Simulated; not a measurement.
Computed with DFT PBE, scalar-relativistic, plane waves, PAW. All cells share a 420 eV cutoff and Γ-centred k meshes spaced at most about 0.3 Å⁻¹ (2π included). No spin polarisation.

Temperature and zero-point effects are left out.

Two forms of HfZr3Se8 were relaxed alike.

A.

Space group P-3m1 (No. 164). a = 7.584 Å, b = 7.584 Å, c = 6.921 Å, α = 90.00°, β = 90.00°, γ = 120.00°
```csv
atom,site,symmetry,x,y,z
Zr,3e,.2/m.,0.0000,0.5000,0.0000
Hf,1a,-3m.,0.0000,0.0000,0.0000
Se,6i,.m.,0.3312,0.1656,0.7716
Se,2d,3m.,0.3333,0.6667,0.7710
```

B.

Space group P-3m1 (No. 164). a = 3.792 Å, b = 3.792 Å, c = 27.706 Å, α = 90.00°, β = 90.00°, γ = 120.00°
```
atom  site  symmetry       x       y       z
  Zr    1a      -3m.  0.0000  0.0000  0.0000
  Zr    2c       3m.  0.0000  0.0000  0.2488
  Hf    1b      -3m.  0.0000  0.0000  0.5000
  Se    2d       3m.  0.6667  0.3333  0.1915
  Se    2d       3m.  0.6667  0.3333  0.4434
  Se    2d       3m.  0.6667  0.3333  0.6940
  Se    2d       3m.  0.6667  0.3333  0.9428
```

Question: Which arrangement of the elements on these sites is preferred, and by what margin?

Answer: They are level within the accuracy (under 1 meV/atom apart). The two share one framework of sites and differ in which element sits where. A has Zr and Hf ordered on cadmium iodide sites, space group P-3m1 (No. 164), 28.7 Å³/atom and a gap of 0.41 eV on its mesh; B has Zr and Hf ordered on cadmium iodide sites, space group P-3m1 (No. 164), 28.7 Å³/atom and a gap of 0.41 eV. Counting Se atoms around Hf and Zr (those within 1.25 times the shortest such distance or 1.15 times the sum of covalent radii), A and B both have Hf 6, Zr 6. In A, around Zr lie 6 Se at 2.70–2.71 Å, 2 Hf at 3.79 Å and 4 Zr at 3.79 Å; around Hf lie 6 Se at 2.69 Å and 6 Zr at 3.79 Å; Se on a site of symmetry m is surrounded by 1 Hf at 2.69 Å and 2 Zr at 2.71 Å; 1 more site not described. In B, around Zr on a site of symmetry -3m lie 6 Se at 2.70 Å; Hf has 6 Se at 2.69 Å; around Se on its first site lie 3 Zr at 2.70 Å; 4 more sites not described. Both come from invented guesses.

Weakly bound directions are ill-defined at this level, which has no dispersion term (P-3m1 at 28.7 Å³/atom), and this can change margins and order among such cells. Spin–orbit coupling, which can matter for Hf, is left out. Kohn–Sham gaps at this level usually fall short of measured ones. Cells relaxed within their symmetry can be saddle points.
